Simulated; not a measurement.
**Structure optimisation: iron, omega (AlB2-type)**

All numbers below come from an electronic-structure code, DFT, revPBE, plane waves (420 eV) with PAW, scalar-relativistic. The PAW files were generated under PBE, with cores re-solved for the functional.

k-point mesh 9×9×13, Fermi-Dirac smearing 0.1 eV, no spin polarisation. Cell and atoms relax.

Starting structure:

```yaml
crystal:
  lattice:
    - [4.052459318, 0.0, 0.0]
    - [-2.026229659, 3.5095327172, 0.0]
    - [0.0, 0.0, 2.4841575619]
  atoms:
    - { symbol: Fe, position: [0.0, 0.0, 0.0] }
    - { symbol: Fe, position: [0.3333333333, 0.6666666667, 0.5] }
    - { symbol: Fe, position: [0.6666666667, 0.3333333333, 0.5] }
hamiltonian:
  xc: revpbe
  pseudopotentials:
    kind: paw
    paw:
      Fe: "pseudopotentials/Fe.paw"
basis:
  ecutwfc: 420
  fft_grid_basis: typed
kpoints:
  mp_grid: { grid: [9, 9, 13], shift: [0, 0, 0] }
magnetization:
  spin_polarized: false
scf:
  occupations: { method: fermi_dirac, width: 0.1 }
relax:
  max_steps: 60
  f_tol: 0.01
  cell: {}
```

Q: What cell does the relaxation end in?

A: P6/mmm with a = 3.879 Å, c = 2.438 Å (c/a = 0.629); 10.59 Å³ per atom against 11.78 at the start (-10.1 %).

Q: How much energy does the relaxation gain?

A: 95.6 meV per atom.

Path of the relaxation (the plane waves are chosen anew near the end, which can shift the energy a little):

```json
{"step": "0", "E − E(final) (meV/atom)": "95.57", "V (Å³/atom)": "11.777", "P (GPa)": "-21.81", "max force (eV/Å)": "0.000"}
{"step": "1", "E − E(final) (meV/atom)": "9.67", "V (Å³/atom)": "10.926", "P (GPa)": "-7.83", "max force (eV/Å)": "0.000"}
{"step": "2", "E − E(final) (meV/atom)": "-0.21", "V (Å³/atom)": "10.495", "P (GPa)": "2.28", "max force (eV/Å)": "0.000"}
{"step": "3", "E − E(final) (meV/atom)": "-0.82", "V (Å³/atom)": "10.590", "P (GPa)": "-0.12", "max force (eV/Å)": "0.000"}
{"step": "4", "E − E(final) (meV/atom)": "-0.83", "V (Å³/atom)": "10.584", "P (GPa)": "0.00", "max force (eV/Å)": "0.000"}
{"step": "5", "E − E(final) (meV/atom)": "0.00", "V (Å³/atom)": "10.584", "P (GPa)": "0.08", "max force (eV/Å)": "0.000"}
{"step": "6", "E − E(final) (meV/atom)": "0.00", "V (Å³/atom)": "10.587", "P (GPa)": "0.00", "max force (eV/Å)": "0.000"}
{"step": "7", "E − E(final) (meV/atom)": "0.00", "V (Å³/atom)": "10.587", "P (GPa)": "0.00", "max force (eV/Å)": "0.000"}
```

Spin polarisation is off here; a magnetic state may lie lower.

Timing: the revPBE relaxation behind this (3 atoms in its input) took 16 s on 2 threads (processor not recorded). The program was a development build.
